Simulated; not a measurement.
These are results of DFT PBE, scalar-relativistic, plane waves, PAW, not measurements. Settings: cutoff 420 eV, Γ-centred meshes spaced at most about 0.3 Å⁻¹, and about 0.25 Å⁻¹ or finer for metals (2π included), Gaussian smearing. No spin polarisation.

These are static total energies at zero pressure.

Task: Order these relaxed structures of MgZn₂TeS₂ by energy, lowest first, with the energy over the lowest of them.
A.

Space group P4/mmm (No. 123). a = 5.299 Å, b = 5.299 Å, c = 5.396 Å, α = 90.00°, β = 90.00°, γ = 90.00°
```
atom  site  symmetry       x       y       z
  Mg    1b     4/mmm  0.0000  0.0000  0.5000
  Zn    2h       4mm  0.5000  0.5000  0.7422
  Te    1a     4/mmm  0.0000  0.0000  0.0000
   S    2f      mmm. 0.5000  0.0000  0.0000
```

B.

Space group P4/mmm (No. 123). a = 5.469 Å, b = 5.469 Å, c = 5.164 Å, α = 90.00°, β = 90.00°, γ = 90.00°
| atom | site | symmetry | x | y | z |
| --- | --- | --- | --- | --- | --- |
| Mg | 1b | 4/mmm | 0.0000 | 0.0000 | 0.5000 |
| Zn | 2e | mmm. | 0.0000 | 0.5000 | 0.5000 |
| Te | 1a | 4/mmm | 0.0000 | 0.0000 | 0.0000 |
| S | 2h | 4mm | 0.5000 | 0.5000 | 0.8086 |

C.

Space group P-4m2 (No. 115). a = 3.779 Å, b = 3.779 Å, c = 10.987 Å, α = 90.00°, β = 90.00°, γ = 90.00°
```json
{"atom": "Mg", "site": "1a", "symmetry": "-4m2", "x": "0.0000", "y": "0.0000", "z": "0.0000"}
{"atom": "Zn", "site": "2g", "symmetry": "2mm.", "x": "0.5000", "y": "0.0000", "z": "0.5899"}
{"atom": "Te", "site": "1b", "symmetry": "-4m2", "x": "0.5000", "y": "0.5000", "z": "0.0000"}
{"atom": "S", "site": "2g", "symmetry": "2mm.", "x": "0.5000", "y": "0.0000", "z": "0.3766"}
```

D.

Space group Pmmm (No. 47). a = 4.854 Å, b = 5.327 Å, c = 5.540 Å, α = 90.00°, β = 90.00°, γ = 90.00°
| atom | site | symmetry | x | y | z |
| --- | --- | --- | --- | --- | --- |
| Mg | 1h | mmm | 0.5000 | 0.5000 | 0.5000 |
| Zn | 2q | mm2 | 0.0000 | 0.0000 | 0.2553 |
| Te | 1f | mmm | 0.5000 | 0.5000 | 0.0000 |
| S | 1g | mmm | 0.0000 | 0.5000 | 0.5000 |
| S | 1b | mmm | 0.5000 | 0.0000 | 0.0000 |

Result: C (0 meV/atom), D (288 meV/atom), A (515 meV/atom), B (596 meV/atom). Counting S or Te atoms around Mg and Zn (for each partner element, those within 1.25 times its shortest distance or 1.15 times the sum of covalent radii, where it is the nearest in units of that sum or under 1.3; a plus sign parts groups by distance over the sum of covalent radii; the shortest distance is added where it exceeds 1.18 times the sum of covalent radii): C has Mg 4, Zn 1+4; D has Mg 4, Zn 4 from 2.8 Å; A has Mg 2, Zn 4 from 3.0 Å; B has Mg 2, Zn 4 from 3.2 Å. B holds S–S pairs (shortest 1.98 Å) (bonds between like non-metal atoms; other contacts aren't counted). All come from invented guesses. The lowest form computed isn't among them: it has space group P-3m1 (No. 164), 19.5 Å³/atom and lies 294 meV/atom below the best shown.

No dispersion correction is applied, so the spacing and binding between layers, chains or molecules are poorly described (P-4m2), and this can change margins and order among such cells. These runs have no spin–orbit coupling, which can matter for Te. Cells relaxed within their symmetry can be saddle points. Some structure types and database cells were kept out of the candidates from the start, so a known form may be missing.
